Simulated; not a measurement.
Two states of KCrF₃

```
CELL_PARAMETERS angstrom
5.91347 0.00000 0.00000
2.77274 5.20165 0.00000
0.00000 0.00000 14.75923
ATOMIC_POSITIONS crystal
F 0.95154 0.89305 0.27090
F 0.64231 0.62879 0.13006
F 0.14889 0.09241 0.13142
F 0.40705 0.47395 0.26353
F 0.41038 0.94339 0.27904
F 0.14377 0.60091 0.10134
Cr 0.95666 0.47597 0.02676
K 0.61345 0.12610 0.11142
K 0.95913 0.46553 0.28143
Cr 0.29833 0.78246 0.20112
```

Method: PBE; PAW, plane waves to 420 eV, 4×4×1 (shifted by 0.5, 0, 0 steps) mesh, gaussian occupations (width 0.0488 eV), atoms fixed.

State A: Cr7 up, Cr10 down (collinear spin). State B: Cr7 up, Cr10 up (collinear spin).

Compare the two self-consistent states.

State B is lower by 2.1 meV an atom at zero smearing.

```json
{"state": "A", "free energy (meV/atom)": "2.1", "largest moment in a small sphere (μB)": "3.27", "net moment (μB/cell)": "2.00", "gap on mesh (eV)": "0.33", "pressure (GPa)": "-0.9", "largest force (eV/Å)": "2.03"}
{"state": "B", "free energy (meV/atom)": "0.0", "largest moment in a small sphere (μB)": "3.27", "net moment (μB/cell)": "8.00", "gap on mesh (eV)": "0.25", "pressure (GPa)": "-0.8", "largest force (eV/Å)": "2.04"}
```

Origin: a slab in vacuum, so it need not be a known compound. Caveats: the exchange-correlation potential is rough where the density is thin; an odd or shifted mesh can miss the band edges, so this level's true gap may be smaller; atoms or cell far from equilibrium; stress is the mean over slab and vacuum.

Run times: of two timed runs behind this (inputs of 10 atoms), the shorter took 50 s of wall time and the longer 91 s, on 2 threads (processor not recorded). The program was a development build.
